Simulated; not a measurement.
# Bi started on an In site in zincblende InP, 64 atoms, charge +2

All numbers come from an electronic-structure code (PAW, plane waves, no spin–orbit coupling) at the single k point (¼, ¼, ¼) without its symmetry partners. The atoms were relaxed with PBEsol in a fixed cell; other functionals are single points on those atoms unless said otherwise. The valence top and gap of the host come from its small cell on a dense mesh, with the band extrema sought between the mesh points, lined up by the mean potential, PBEsol gap 0.57 eV, HSE06 gap 1.44 eV. The charge correction uses an assumed dielectric constant of 12.5.

Cell: a = 11.756 Å, b = 11.756 Å, c = 11.756 Å, α = 90.00°, β = 90.00°, γ = 90.00°.

Nearest atoms after relaxation, from the placed atom (for vacancies from the middle of the vacant sites): P at 2.63 Å, P at 2.63 Å, P at 2.63 Å, P at 2.63 Å.

Chemical potentials μ are those of reference phases of the elements at zero temperature by the same functional (the usual solids, diamond for C, grey Sn, and the molecules H2, N2, O2, F2, Cl2, Br2 and S8).

```
functional  E(defect) − E(host) − Σ nμ + q·E_VBM (eV)  monopole (eV)  alignment (eV)  formation energy at E_F = VBM (eV)  moment (μB)              wall time, shared host
    PBEsol                                       0.88           0.56           -0.01                                1.43  0 (no spin)  4.7 s on NVIDIA GB200 (relaxation)
     HSE06                                       0.47           0.56            0.01                                1.04  0 (no spin)                28 s on NVIDIA GB200
```

**Question.** How does the monopole term follow by hand for this cubic cell?

**Answer.** q²·α·e²/(4πε₀)/(2εL) with the Madelung constant α = 2.837 and e²/4πε₀ = 14.40 eV·Å: 4 × 2.837 × 14.40 / (2 × 12.5 × 11.756) = 0.56 eV.

HSE06 one-electron levels near the gap (the ten most localised at most), from the host's valence top, not corrected for the charge's images:

```
level (eV)  spin  filling  atoms sharing it  element of the atom with most weight
     -0.16  both     2.00              46.5                                spread
     -0.16  both     2.00              46.5                                spread
      0.96  both     0.00               9.9                                     P
```

All elements are taken at their own reference at once; growth conditions shift these energies, within the limits that competing phases set.

One k point and a cell of this size can leave errors of several tenths of an eV in such numbers.
